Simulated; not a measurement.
Method: DFT PBE, scalar-relativistic, plane waves, PAW. All cells share a 420 eV cutoff and Γ-centred k meshes spaced at most about 0.3 Å⁻¹ (about 0.25 or finer for metals, 2π included). No spin polarisation.

All energies are static (0 K, no zero-point motion).

Question: Order these relaxed structures of Hf₃SnSe₈ by energy, lowest first, with the energy over the lowest of them.
A.

```cif
data_structure
_symmetry_space_group_name_H-M 'P-3m1'
_symmetry_Int_Tables_number 164
_cell_length_a 7.6201
_cell_length_b 7.6201
_cell_length_c 7.1478
_cell_angle_alpha 90.000
_cell_angle_beta 90.000
_cell_angle_gamma 120.000
_cell_volume 359.44
loop_
_atom_site_label
_atom_site_type_symbol
_atom_site_symmetry_multiplicity
_atom_site_Wyckoff_symbol
_atom_site_fract_x
_atom_site_fract_y
_atom_site_fract_z
_atom_site_occupancy
Hf1 Hf 3 e 0.50000 0.00000 0.00000 1
Sn1 Sn 1 a 0.00000 0.00000 0.00000 1
Se1 Se 2 d 0.66667 0.33333 0.21921 1
Se2 Se 6 i 0.65903 0.82951 0.22214 1
```

B.

```cif
data_structure
_symmetry_space_group_name_H-M 'P2/m'
_symmetry_Int_Tables_number 10
_cell_length_a 6.6237
_cell_length_b 3.7831
_cell_length_c 14.1785
_cell_angle_alpha 90.000
_cell_angle_beta 90.667
_cell_angle_gamma 90.000
_cell_volume 355.26
loop_
_atom_site_label
_atom_site_type_symbol
_atom_site_symmetry_multiplicity
_atom_site_Wyckoff_symbol
_atom_site_fract_x
_atom_site_fract_y
_atom_site_fract_z
_atom_site_occupancy
Hf1 Hf 1 a 0.00000 0.00000 0.00000 1
Hf2 Hf 1 c 0.00000 0.00000 0.50000 1
Hf3 Hf 1 e 0.50000 0.50000 0.00000 1
Sn1 Sn 1 h 0.50000 0.50000 0.50000 1
Se1 Se 2 n 0.17015 0.50000 0.11028 1
Se2 Se 2 n 0.15950 0.50000 0.61313 1
Se3 Se 2 m 0.67028 0.00000 0.11020 1
Se4 Se 2 m 0.67348 0.00000 0.61300 1
```

Answer: B (0 meV/atom), A (11 meV/atom). Forms: B P2/m; A P-3m1. Counting Se atoms around Hf and Sn (those within 1.25 times the shortest such distance or 1.15 times the sum of covalent radii, 1.27 where that leaves under three): B has Hf 6, Sn 6; A has Hf 6, Sn 6. Both come from invented guesses. Shaken at random and relaxed again, B came back. The lowest form computed isn't among them: it has Hf and Sn ordered on cadmium iodide sites, space group P-3m1 (No. 164), 29.3 Å³/atom and lies 25 meV/atom below the best shown.

The k mesh leaves some 4 meV/atom of noise in the energy of each metallic cell. No dispersion correction is applied, so the spacing and binding between layers, chains or molecules are poorly described (P2/m, P-3m1), and this can change margins and order among such cells. These runs have no spin–orbit coupling, which can matter for Hf. Cells without such a test can be saddle points. Some candidate types were left out of the draw beforehand, so a known form may be missing.
